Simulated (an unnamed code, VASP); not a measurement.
# CoO: VASP beside the unnamed code

```
Co O
1.0
     2.85121    0.00000    0.00000
    -1.42561    2.46922    0.00000
     0.00000    0.00000    5.13519
Co O
2 2
Direct
  0.00000 0.00000 0.00000
  0.00000 0.00000 0.50000
  0.33333 0.66667 0.25000
  0.66667 0.33333 0.75000
```

Alike in both runs: task single point; functional PBEsol; k mesh 18 × 18 × 10; occupations gaussian, width 0.1 eV; no spin polarisation.

|  | VASP | unnamed code |
| --- | --- | --- |
| version | VASP 6.6.1 | unnamed code |
| potentials or method | VASP PAW PBE potentials, release 64 (Co, O) | scalar-relativistic, plane waves, PAW |
| plane-wave cutoff (eV) | 520 | 420 |
| valence electrons in the cell | 30 | 46 |

```csv
,VASP,unnamed code,unnamed code less VASP
gap on the k mesh at the Fermi level (eV),none,none,-
pressure (GPa),-19.3,-19.1,+0.17
largest component of the traceless stress (GPa),6.34,6.34,-0.002
```

A gap of «none» marks a metal or a gap that the smearing closes. The functional is the same, so the differences come from potentials, cutoffs and numerics. The two sets of potentials don't hold the same shells in valence.

Caveats: so large a pressure means that the cell lies far from this level's equilibrium, or that cutoff or potentials fall short (VASP); the potentials were made for another functional, which shifts forces and pressure (VASP); the run has no spin polarisation; semilocal functionals often make such compounds metallic where correlation or magnetic order opens a gap, which also shifts bond lengths. Spin polarisation is off, so any magnetic state and its effect on volume and gap are missing.

How long it took:

|  | VASP | unnamed code |
| --- | --- | --- |
| wall time | not given | 8.8 s |
| run on | 1 core | 1 thread |
| processor | Intel Xeon Platinum 8259CL (Skylake/Cascade Lake) | Intel Xeon at 2.7 GHz |
| launch command | `mpirun -np 1 vasp_std > vasp.out` | `dft run input.yaml --threads 1 --pin off --max-ram 2560MiB --backend cpu --events-out ev --progress --plain --runs-dir out` |

Each time is that of a single run on a shared host, so it is rough. A run may also have computed things that aren't shown. The unnamed code was a development build.
